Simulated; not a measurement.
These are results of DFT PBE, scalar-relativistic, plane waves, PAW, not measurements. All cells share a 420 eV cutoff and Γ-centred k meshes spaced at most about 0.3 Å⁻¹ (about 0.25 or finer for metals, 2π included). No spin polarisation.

Each guess is relaxed in cell and atoms at zero pressure, on a coarse mesh first where it starts far from rest and then on a converged one. The steps can't lower the symmetry of the start, but it can rise. Energies are static (0 K, no zero-point motion).

Two unrelaxed guesses for Mg3GeN:

A.

```
CELL_PARAMETERS angstrom
4.66705 0.00000 0.00000
-2.33352 4.04178 0.00000
0.00000 0.00000 8.65823
ATOMIC_POSITIONS crystal
Mg 0.50000 0.00000 0.50000
Mg 0.00000 0.50000 0.50000
Mg 0.50000 0.50000 0.50000
Ge 0.00000 0.00000 0.00000
N 0.00000 0.00000 0.50000
```

B.

```
CELL_PARAMETERS angstrom
4.56357 0.00000 0.00000
-2.28179 3.95217 0.00000
0.00000 0.00000 4.86708
ATOMIC_POSITIONS crystal
Mg 0.50000 0.00000 0.00000
Mg 0.00000 0.50000 0.00000
Mg 0.50000 0.50000 0.00000
Ge 0.00000 0.00000 0.00000
N 0.00000 0.00000 0.50000
```

Question: Which guess leads to the lower structure, and by how much?

Answer: A ends lower, by 92 meV/atom. A: P6/mmm at 32.7 Å³/atom → P6/mmm at 21.5 Å³/atom; B: P6/mmm at 17.6 Å³/atom → P6/mmm at 22.9 Å³/atom. The shortest distance is 1.96 Å (Ge–N) in the end of A and 1.89 Å (Ge–N) in the end of B. End of A. Conventional cell: a = 5.635 Å, c = 3.915 Å. Mg is surrounded by 4 Mg at 2.82 Å and 2 N at 2.82 Å; Ge is surrounded by 2 N at 1.96 Å; N has 2 Ge at 1.96 Å and 6 Mg at 2.82 Å. End of B. Conventional cell: a = 5.912 Å, c = 3.785 Å. Mg is surrounded by 4 Mg at 2.96 Å, 2 Ge at 2.96 Å, 4 N at 3.51 Å and 2 Mg at 3.79 Å; Ge has 2 N at 1.89 Å and 6 Mg at 2.96 Å; N has 2 Ge at 1.89 Å and 12 Mg at 3.51 Å.

Ends held by symmetry can be saddle points. Neither end is the lowest form computed: that has the antiperovskite type, space group Pm-3m (No. 221) and lies 0.96 eV/atom below the better end. Even the lowest of the cells shown lies +0.54 eV/atom against the elements. Some types were kept out of the candidates beforehand, so the set may lack a known form.
